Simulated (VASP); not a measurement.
# TePb (Fm-3m) in VASP: further runs

The runs below take TePb through single point, with BHLYP.

Program: VASP 6.6.1. These are calculated values, not measurements. Logs are shortened: lines on timing, memory, paths and dates and some standing lists are left out, and cuts for length are marked.

**Experimental background.**

From a printed reference work, monograph, for a bulk crystal of TePb at 4.2 K: band gap 0.19 eV (direct).

How close the calculation comes is told below.

## (1) The cell of the first run

The structure is cubic, space group Fm-3m (No. 225). Conventional cell: a = 6.547 Å, b = 6.547 Å, c = 6.547 Å, α = 90.00°, β = 90.00°, γ = 90.00°. Within 4.3 Å of Pb (site symmetry m-3m) lie 6 Te at 3.27 Å. Te (site symmetry m-3m) has 6 Pb at 3.27 Å within 4.3 Å.

## (2) Single point, BHLYP

File POSCAR:

```
TePb
1.0
    0.0000000000      3.2735180337      3.2735180337
    3.2735180337      0.0000000000      3.2735180337
    3.2735180337      3.2735180337      0.0000000000
Pb Te
1 1
Direct
    0.0000000000      0.0000000000      0.0000000000
    0.5000000000      0.5000000000      0.5000000000
```

File INCAR.step1:

```
SYSTEM = TePb
PREC = Accurate
ENCUT = 520
EDIFF = 1E-5
ISMEAR = -1
SIGMA = 0.05
LREAL = .False.
LASPH = .True.
NELM = 80
ALGO = Normal
ISIF = 2
LWAVE = .True.
NBANDS = 17
GGA = PE
```

File INCAR.step2:

```
SYSTEM = TePb
PREC = Accurate
ENCUT = 520
EDIFF = 1E-6
ISMEAR = -1
SIGMA = 0.05
LREAL = .False.
LASPH = .True.
NELM = 80
ALGO = Normal
ISIF = 2
LWAVE = .False.
LCHARG = .True.
GGA = B5
LHFCALC = .True.
AEXX = 0.5
ALDAX = 0.5
AGGAX = 0.5
AGGAC = 1.0
ALDAC = 0.0
PRECFOCK = Normal
LELF = .True.
LVHAR = .True.
NBANDS = 17
ISTART = 1
```

File KPOINTS:

```
regular mesh
0
Gamma
  4 4 4
  0 0 0
```

Potentials or basis: VASP PAW PBE potentials, release 64 (Pb_d, Te).

Command:

```sh
cat potpaw_PBE.64/Pb_d/POTCAR potpaw_PBE.64/Te/POTCAR > POTCAR
cp INCAR.step1 INCAR
mpirun -np 1 vasp_std > vasp.out
cp INCAR.step2 INCAR
mpirun -np 1 vasp_std > vasp.out
```

OUTCAR:

```text
SYSTEM = TePb
   PREC = Accurate
   ENCUT = 520
   EDIFF = 1E-6
   ISMEAR = -1
   LREAL = .False.
   LASPH = .True.
   NELM = 80
   ISIF = 2
   GGA = B5
   LHFCALC = .True.
   AEXX = 0.5
   PRECFOCK = Normal
   ISTART = 1

 ion  position               nearest neighbor table
   1  0.000  0.000  0.000-   2 3.27   2 3.27   2 3.27   2 3.27   2 3.27   2 3.27
   2  0.500  0.500  0.500-   1 3.27   1 3.27   1 3.27   1 3.27   1 3.27   1 3.27

  LATTYP: Found a face centered cubic cell.
 ALAT       =     6.5470360674

  Lattice vectors:

 A1 = (   0.0000000000,   3.2735180337,   3.2735180337)
 A2 = (   3.2735180337,   0.0000000000,   3.2735180337)
 A3 = (   3.2735180337,   3.2735180337,   0.0000000000)

Analysis of symmetry for initial positions (statically):
=====================================================================
 Subroutine PRICEL returns:
 Original cell was already a primitive cell.

 Routine SETGRP: Setting up the symmetry group for a
 face centered cubic supercell.

 Subroutine GETGRP returns: Found 48 space group operations
 (whereof 48 operations were pure point group operations)
 out of a pool of 48 trial point group operations.

The static configuration has the point symmetry O_h .

Analysis of symmetry for dynamics (positions and initial velocities):
=====================================================================
 Subroutine PRICEL returns:
 Original cell was already a primitive cell.

 Routine SETGRP: Setting up the symmetry group for a
 face centered cubic supercell.

 Subroutine GETGRP returns: Found 48 space group operations
 (whereof 48 operations were pure point group operations)
 out of a pool of 48 trial point group operations.

The dynamic configuration has the point symmetry O_h .

 Subroutine INISYM returns: Found 48 space group operations
 (whereof 48 operations are pure point group operations),
 and found     1 'primitive' translations

----------------------------------------------------------------------------------------

                                     Primitive cell

  volume of cell :      70.1575

  direct lattice vectors                    reciprocal lattice vectors
     0.000000000  3.273518034  3.273518034    -0.152740872  0.152740872  0.152740872
     3.273518034  0.000000000  3.273518034     0.152740872 -0.152740872  0.152740872
     3.273518034  3.273518034  0.000000000     0.152740872  0.152740872 -0.152740872

  length of vectors
     4.629453600  4.629453600  4.629453600     0.264554951  0.264554951  0.264554951

  position of ions in fractional coordinates (direct lattice)
     0.000000000  0.000000000  0.000000000
     0.500000000  0.500000000  0.500000000

  ion indices of the primitive-cell ions
   primitive index   ion index
                 1           1
                 2           2

----------------------------------------------------------------------------------------

 KPOINTS: regular mesh

Automatic generation of k-mesh.
 Grid dimensions read from file:
 generate k-points for:    4    4    4

 Generating k-lattice:

  Cartesian coordinates                     Fractional coordinates (reciprocal lattice)
    -0.038185218  0.038185218  0.038185218     0.250000000  0.000000000  0.000000000
     0.038185218 -0.038185218  0.038185218     0.000000000  0.250000000  0.000000000
     0.038185218  0.038185218 -0.038185218     0.000000000  0.000000000  0.250000000

  Length of vectors
     0.066138738  0.066138738  0.066138738

  Shift w.r.t. Gamma in fractional coordinates (k-lattice)
     0.000000000  0.000000000  0.000000000

 Subroutine IBZKPT returns following result:
 ===========================================

 Found      8 irreducible k-points:

 Following reciprocal coordinates:
            Coordinates               Weight
  0.000000  0.000000  0.000000      1.000000
  0.250000  0.000000  0.000000      8.000000
  0.500000  0.000000  0.000000      4.000000
  0.250000  0.250000  0.000000      6.000000
  0.500000  0.250000  0.000000     24.000000
 -0.250000  0.250000  0.000000     12.000000
  0.500000  0.500000  0.000000      3.000000
 -0.250000  0.500000  0.250000      6.000000
   k-points           NKPTS =      8   k-points in BZ     NKDIM =     64   number of bands    NBANDS=     17
   number of dos      NEDOS =    301   number of ions     NIONS =      2
   total plane-waves  NPLWV =  46656
   dimension x,y,z NGX =    36 NGY =   36 NGZ =   36
   dimension x,y,z NGXF=    72 NGYF=   72 NGZF=   72
   ions per type =               1   1
   NGX,Y,Z   is equivalent  to a cutoff of  12.93, 12.93, 12.93 a.u.
   NGXF,Y,Z  is equivalent  to a cutoff of  25.86, 25.86, 25.86 a.u.
 SYSTEM =  TePb
   PREC   = accura    normal or accurate (medium, high low for compatibility)
   ISTART =      1    job   : 0-new  1-cont  2-samecut
   ICHARG =      0    charge: 1-file 2-atom 10-const
   ISPIN  =      1    spin polarized calculation?
   LNONCOLLINEAR =      F non collinear calculations
   LSORBIT =      F    spin-orbit coupling
   LASPH  =      T    aspherical Exc in radial PAW
   ENCUT  =  520.0 eV  38.22 Ry    6.18 a.u.   8.61  8.61  8.61*2*pi/ulx,y,z
   NELM   =     80;   NELMIN=  2; NELMDL=  0     # of ELM steps
   EDIFF  = 0.1E-05   stopping-criterion for ELM
   LREAL  =      F    real-space projection
   EDIFFG = 0.1E-04   stopping-criterion for IOM
   NSW    =      0    number of steps for IOM
   IBRION =     -1    ionic relax: 0-MD 1-quasi-New 2-CG
   NFREE  =      0    steps in history (QN), initial steepest desc. (CG)
   ISIF   =      2    stress and relaxation
   ISYM   =      3    0-nonsym 1-usesym 2-fastsym
   POTIM  = 0.5000    time-step for ionic-motion
   TEBEG  =    0.0;   TEEND  =   0.0 temperature during run
   PSTRESS=    0.0 pullay stress
   NELECT =      20.0000    total number of electrons
   NUPDOWN=      -1.0000    fix difference up-down
   EMIN   =  10.00;   EMAX   =-10.00  energy-range for DOS
   EFERMI =   0.00;   METHOD = LEGACY
   ISMEAR =    -1;   SIGMA  =   0.05  broadening in eV -4-tet -1-fermi 0-gaus
   EFERMI_NEDOS =   21; number of points for ismear=-14 and -15
   IALGO  =     38    algorithm
   IMIX   =      1    mixing-type and parameters
     AMIX     =   0.40;   BMIX     =  1.00
     AMIX_MAG =   1.60;   BMIX_MAG =  1.00
  volume/ion in A,a.u.               =      35.08       236.72
  Fermi-wavevector in a.u.,A,eV,Ry     =   1.077441  2.036068 15.794714  1.160879
  Thomas-Fermi vector in A             =   2.213353
   LORBIT       =      0    0 simple, 1 ext, 2 COOP (PROOUT), +10 PAW based schemes
   GGA     = B5    functional components
   LHFCALC =     T    Hartree Fock is set to
   PRECFOCK=normal    Normal, Fast or Accurate (Low or Medium for compatibility)
   ENCUT4O =  -1.0   cutoff for four orbital integrals eV
   NKREDX  =     1    reduce k-point grid by
   NKREDY  =     1    reduce k-point grid by
   NKREDZ  =     1    reduce k-point grid by
   AEXX    =    0.5000 exact exchange contribution
   HFSCREEN=    0.0000 screening length (either q_TF or 0.3 A-1)
   HFSCREENC=   0.0000 screening length for correlation (either q_TF or 0.3 A-1)
   ENCUTFOCK=  -1.0 apply spherical cutoff to Coloumb kernel
   IVDW    =     0    specifies the selected vdW correction
   LEPSILON=     F    determine dielectric tensor
   LRPA    =     F    only Hartree local field effects (RPA)
 non-spin polarized calculation
  energy-cutoff  :      520.00
  volume of cell :       70.16
 maximum number of plane-waves:      1917
 NGX is ok and might be reduce to    36

 number of electron      20.0000001 magnetization

 Free energy of the ion-electron system (eV)
  ---------------------------------------------------
  ext. energy  EPLUGINS =         0.00000000
  ---------------------------------------------------
  free energy    TOTEN  =       -11.64780290 eV

  energy without entropy =      -11.64780290  energy(sigma->0) =      -11.64780290

 E-fermi :   5.3289     XC(G=0):  -4.7569

 val. band max:        4.2720309686   @ k =   0.5000   0.0000   0.0000
 cond. band min:       7.2956330855   @ k =   0.5000   0.0000   0.0000
 fundamental gap:      3.0236021168
 Fermi energy:         5.3289057111

 k-point     1 :       0.0000    0.0000    0.0000
  band No.  band energies     occupation
      1     -16.1778      2.00000
      2     -16.1778      2.00000
      3     -16.1490      2.00000
      4     -16.1490      2.00000
      5     -16.1490      2.00000
      6      -9.9961      2.00000
[... 9 lines left out ...]
     16      12.9900      0.00000
     17      14.6519      0.00000

 k-point     2 :       0.2500    0.0000    0.0000
  band No.  band energies     occupation
      1     -16.1861      2.00000
      2     -16.1861      2.00000
      3     -16.1483      2.00000
      4     -16.1428      2.00000
      5     -16.1428      2.00000
      6      -9.3997      2.00000
[... 9 lines left out ...]
     16      14.2062      0.00000
     17      17.7097      0.00000

 k-point     3 :       0.5000    0.0000    0.0000
  band No.  band energies     occupation
      1     -16.1953      2.00000
      2     -16.1953      2.00000
      3     -16.1479      2.00000
      4     -16.1358      2.00000
      5     -16.1358      2.00000
      6      -8.3645      2.00000
[... 9 lines left out ...]
     16      16.7963      0.00000
     17      16.7963      0.00000

 k-point     4 :       0.2500    0.2500    0.0000
  band No.  band energies     occupation
      1     -16.2050      2.00000
      2     -16.1733      2.00000
      3     -16.1531      2.00000
      4     -16.1388      2.00000
      5     -16.1388      2.00000
      6      -9.2141      2.00000
[... 9 lines left out ...]
     16      15.8722      0.00000
     17      15.8727      0.00000

 k-point     5 :       0.5000    0.2500    0.0000
  band No.  band energies     occupation
      1     -16.2155      2.00000
      2     -16.1816      2.00000
      3     -16.1495      2.00000
      4     -16.1356      2.00000
      5     -16.1323      2.00000
      6      -8.2544      2.00000
[... 9 lines left out ...]
     16      17.2674      0.00000
     17      18.0761      0.00000

 k-point     6 :      -0.2500    0.2500    0.0000
  band No.  band energies     occupation
      1     -16.1972      2.00000
      2     -16.1928      2.00000
      3     -16.1439      2.00000
      4     -16.1398      2.00000
      5     -16.1378      2.00000
      6      -8.5674      2.00000
[... 9 lines left out ...]
     16      16.0274      0.00000
     17      16.8077      0.00000

 k-point     7 :       0.5000    0.5000    0.0000
  band No.  band energies     occupation
      1     -16.2370      2.00000
      2     -16.1689      2.00000
      3     -16.1573      2.00000
      4     -16.1278      2.00000
      5     -16.1278      2.00000
      6      -8.0861      2.00000
[... 9 lines left out ...]
     16      18.0715      0.00000
     17      18.6966      0.00000

 k-point     8 :      -0.2500    0.5000    0.2500
  band No.  band energies     occupation
      1     -16.2200      2.00000
      2     -16.1836      2.00000
      3     -16.1431      2.00000
      4     -16.1431      2.00000
      5     -16.1279      2.00000
      6      -7.9147      2.00000
[... 9 lines left out ...]
     16      18.4084      0.00000
     17      18.6162      0.00000

------------------------ aborting loop because EDIFF is reached ----------------------------------------

  FORCE on cell =-STRESS in cart. coord.  units (eV):
  Direction    XX          YY          ZZ          XY          YZ          ZX
  --------------------------------------------------------------------------------------
  -------------------------------------------------------------------------------------
  Total        0.4851355      0.4851355      0.4851355      0.0000000      0.0000000     -0.0000000
  in kB       11.0789706     11.0789706     11.0789706      0.0000000      0.0000000     -0.0000000
  external PRESSURE =      11.0789706 kB  Pullay stress =       0.0000000 kB

 VOLUME and BASIS-vectors are now :
 -----------------------------------------------------------------------------
  energy-cutoff  :      520.00
  volume of cell :       70.16
      direct lattice vectors                 reciprocal lattice vectors
     0.000000000  3.273518034  3.273518034    -0.152740872  0.152740872  0.152740872
     3.273518034  0.000000000  3.273518034     0.152740872 -0.152740872  0.152740872
     3.273518034  3.273518034  0.000000000     0.152740872  0.152740872 -0.152740872

 POSITION                                       TOTAL-FORCE (eV/Angst)
 -----------------------------------------------------------------------------------
      0.00000      0.00000      0.00000         0.000000      0.000000      0.000000
      3.27352      3.27352      3.27352        -0.000000     -0.000000     -0.000000
 -----------------------------------------------------------------------------------
    total drift:                               -0.000002     -0.000001      0.000000

  FREE ENERGIE OF THE ION-ELECTRON SYSTEM (eV)
  ---------------------------------------------------
  free  energy   TOTEN  =       -11.6478028970 eV

  energy  without entropy=      -11.6478028969  energy(sigma->0) =      -11.64780290
```

Wall time 17 min (1 thread of AMD EPYC 7R13 (Zen 3), shared host); peak memory 0.19 GiB.

What came out:

```yaml
Free_energy: -11.6478 eV
Pressure: 1.1 GPa
Band_gap_on_the_k_mesh: 3.02 eV
```

Caveat: the PAW data sets were made with another functional, which shifts forces and pressure a little; spin-orbit coupling is left out, which moves the levels of the heavy elements.

## (3) Single point, BHLYP

This run uses another cell than the first one, of 35.75 Å³/atom.

File POSCAR:

```
TePb
1.0
    0.0000000000      3.2943690292      3.2943690292
    3.2943690292      0.0000000000      3.2943690292
    3.2943690292      3.2943690292      0.0000000000
Pb Te
1 1
Direct
    0.0000000000      0.0000000000      0.0000000000
    0.5000000000      0.5000000000      0.5000000000
```

File INCAR.step1:

```
SYSTEM = TePb
PREC = Accurate
ENCUT = 520
EDIFF = 1E-5
ISMEAR = -1
SIGMA = 0.05
LREAL = .FALSE.
LASPH = .TRUE.
NELM = 80
ALGO = Normal
ISIF = 2
LWAVE = .TRUE.
LCHARG = .FALSE.
NBANDS = 17
GGA = PE
```

File INCAR.step2:

```
SYSTEM = TePb
PREC = Accurate
ENCUT = 520
EDIFF = 1E-6
ISMEAR = -1
SIGMA = 0.05
LREAL = .FALSE.
LASPH = .TRUE.
NELM = 80
ALGO = Normal
ISIF = 2
LWAVE = .FALSE.
LCHARG = .FALSE.
GGA = B5
LHFCALC = .TRUE.
AEXX = 0.5
ALDAX = 0.5
AGGAX = 0.5
AGGAC = 1.0
ALDAC = 0.0
PRECFOCK = Normal
NBANDS = 17
ISTART = 1
```

File KPOINTS:

```
Automatic mesh
0
G
  4 4 4
  0 0 0
```

Potentials or basis: VASP PAW PBE potentials, release 64 (Pb_d, Te).

Command:

```sh
cat potpaw_PBE.64/Pb_d/POTCAR potpaw_PBE.64/Te/POTCAR > POTCAR
cp INCAR.step1 INCAR
mpirun -np 1 vasp_std > vasp.out
cp INCAR.step2 INCAR
mpirun -np 1 vasp_std > vasp.out
```

It took 17 min on 1 thread of AMD EPYC 7R13 (Zen 3), shared host; peak memory 0.19 GiB.

It converged, with:

```
Free energy            : -11.6541 eV
Pressure               : 0.3 GPa
Band gap on the k mesh : 3.07 eV
```

Levels at points of the mesh, in eV from the valence-band top:
```csv
k point,band 8,band 9,band 10,band 11,band 12,band 13
"(0.00, 0.00, 0.00)",-1.62,-1.62,-1.62,6.80,6.80,6.80
"(0.50, 0.00, 0.00)",-1.12,-1.12,0.00,3.07,3.62,3.62
"(0.50, 0.50, 0.00)",-5.15,-3.23,-3.23,6.12,8.27,8.27
```

Caveat: the PAW data sets were made with another functional, which shifts forces and pressure a little; spin-orbit coupling is left out, which moves the levels of the heavy elements.

## (4) How close it comes

Step 3. A measured gap of TePb is 0.19 eV (direct; 4.2 K; a printed reference work, monograph); the calculated 3.07 eV misses it by +2.88 eV. So large a miss can be the level of theory's own, or it may mean another phase, state or a wrong row. Spin-orbit coupling on Pb, Te is left out. The value is that of BHLYP on a finite k mesh, which can miss the band edges, without temperature or zero-point motion.
